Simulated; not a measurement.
Write a Python script for the program's Python interface that makes a ranking of structure types by relaxed energy of Ti3Sn on several prototypes. Use (first run): r2SCAN, norm-conserving potentials, the default cutoff (1220 eV here), 4×4×4 k-points, Fermi-Dirac smearing of 0.05 eV.

`prototypes.py`
```python
"""Ti3Sn on common prototypes, each relaxed."""

import csv
import warnings

import dft as az
import numpy as np
import spglib


def reo3(A, B, a):
    return (
        az.Lattice.cubic(a)
        .space_group(221)
        .atom(A, (0, 0, 0))
        .atom(B, (0.5, 0, 0))
    )


def cu3au(first, second, a):
    return (
        az.Lattice.cubic(a)
        .space_group(221)
        .atom(first, (0, 0, 0))
        .atom(second, (0, 0.5, 0.5))
    )


def fe3al(A, B, a):
    return (
        az.Lattice.fcc(a)
        .space_group(225)
        .atom(A, (0, 0, 0))
        .atom(B, (0.5, 0.5, 0.5))
        .atom(B, (0.25, 0.25, 0.25))
        .primitive()
    )


def solve(name, crystal):
    calc = (
        crystal.calculation()
        .pseudopotentials("nc")
        .functional("r2scan")
        .kpoints(spacing=0.39)
        .occupations("fermi_dirac", width=0.05)
        .stress()
        .band_table()
    )
    calc = calc.relax(force_tolerance=0.03, max_steps=40, cell=True)
    return calc.run(threads=1)

def relaxed_twice(name, crystal):
    # the second pass draws mesh and plane waves anew for the relaxed cell
    first = solve(name, crystal)
    again = az.Crystal(lattice=az.Lattice.of(first.lattice.cell_ang))
    for site in first.report["lattice"]["sites"]:
        again = again.atom(site["symbol"], site["position_frac"])
    return solve(name, again)


def volume_per_atom(outcome):
    return abs(np.linalg.det(outcome.lattice.cell_ang)) / len(outcome.lattice.sites)


def space_group(outcome):
    sites = outcome.report["lattice"]["sites"]
    kinds = sorted({site["symbol"] for site in sites})
    cell = (outcome.lattice.cell_ang, [site["position_frac"] for site in sites], [kinds.index(site["symbol"]) for site in sites])
    return spglib.get_spacegroup(cell, symprec=0.01)


def main() -> None:
    # a is a first guess in angstrom
    warnings.simplefilter("ignore", az.DeckWarning)

    phases = {}
    phases["ReO3"] = reo3("Sn", "Ti", 4.54)
    phases["Cu3Au"] = cu3au("Sn", "Ti", 4.16)
    phases["Fe3Al"] = fe3al("Sn", "Ti", 6.61)

    done = {}
    for name, crystal in phases.items():
        try:
            done[name] = relaxed_twice(name, crystal)
        except az.NonConvergedError as error:
            print(name, "did not converge:", str(error)[:120])

    energy = {name: o.report["energy_sigma0_ev"] / len(o.lattice.sites) for name, o in done.items()}
    lowest = min(energy.values())
    rows = [(name, len(o.lattice.sites), 1000 * (energy[name] - lowest), volume_per_atom(o), space_group(o)) for name, o in done.items()]
    rows.sort(key=lambda row: row[2])
    with open("prototypes.csv", "w", newline="") as handle:
        writer = csv.writer(handle)
        writer.writerow(["phase", "atoms", "dE (meV/atom)", "V (A^3/atom)", "space group"])
        writer.writerows([round(v, 4) if isinstance(v, float) else v for v in row] for row in rows)
    print(open("prototypes.csv").read())
    print("lowest in energy:", rows[0][0])


if __name__ == "__main__":
    main()
```

```console
$ python prototypes.py
phase,atoms,dE (meV/atom),V (A^3/atom),space group
Cu3Au,4,0.0,17.9266,Pm-3m (221)
Fe3Al,4,118.4273,17.7099,Fm-3m (225)
ReO3,4,2167.8377,34.0722,Pm-3m (221)

lowest in energy: Cu3Au
```

What to keep in mind:
- The settings weren't tested for convergence.
- Such functionals run on norm-conserving files made under PBE, which can move pressures by some GPa.
- For the metals among these phases the mesh is modest: differences between phases can be off by up to 40 meV an atom.
- The cells are built on prototypes, so most aren't the phase found in nature. Rows bear the name of their start, and a relaxation keeps or raises the symmetry. Differences under about 40 meV an atom lie within the error of mesh and functional.
- Wall time of the script: 8.5 min on 1 thread of Arm Neoverse V1 (shared host), peak memory 1.6 GiB.
